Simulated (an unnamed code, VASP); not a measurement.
**Two plane-wave programs on SiN**

```xyz
4
Lattice="1.4056 2.4346 0.0000 -1.4056 2.4346 0.0000 0.0000 0.0000 5.6328" Properties=species:S:1:pos:R:3 pbc="T T T"
Si    0.0000    1.6230    0.1176
Si    0.0000    3.2461    2.9341
N     0.0000    1.6230    2.0510
N     0.0000    3.2461    4.8674
```

The cell was built by a generator and needn't be a form met in nature.

Alike in both runs: functional r2SCAN; k mesh 11 × 11 × 6; occupations gaussian, width 0.2446 eV; no spin polarisation.

The unnamed code relaxed the structure, and its values are those at the end. VASP's run is a single point on that final structure, the one shown.

```csv
,VASP,unnamed code
version,VASP 6.6.1,unnamed code
potentials or method,"VASP PAW PBE potentials, release 64 (Si, N)",PAW plane waves
plane-wave cutoff (eV),520,500
valence electrons in the cell,18,18
```

|  | VASP | unnamed code | unnamed code less VASP |
| --- | --- | --- | --- |
| pressure (GPa) | 0.1 | 0.0 | -0.10 |

With one functional, cell and mesh, what is left measures potentials, basis and numerics. The unnamed code warned: «structure_snapped_to_symmetry».

Caveats: the PAW data sets were made with another functional, which shifts forces and pressure a little (VASP).
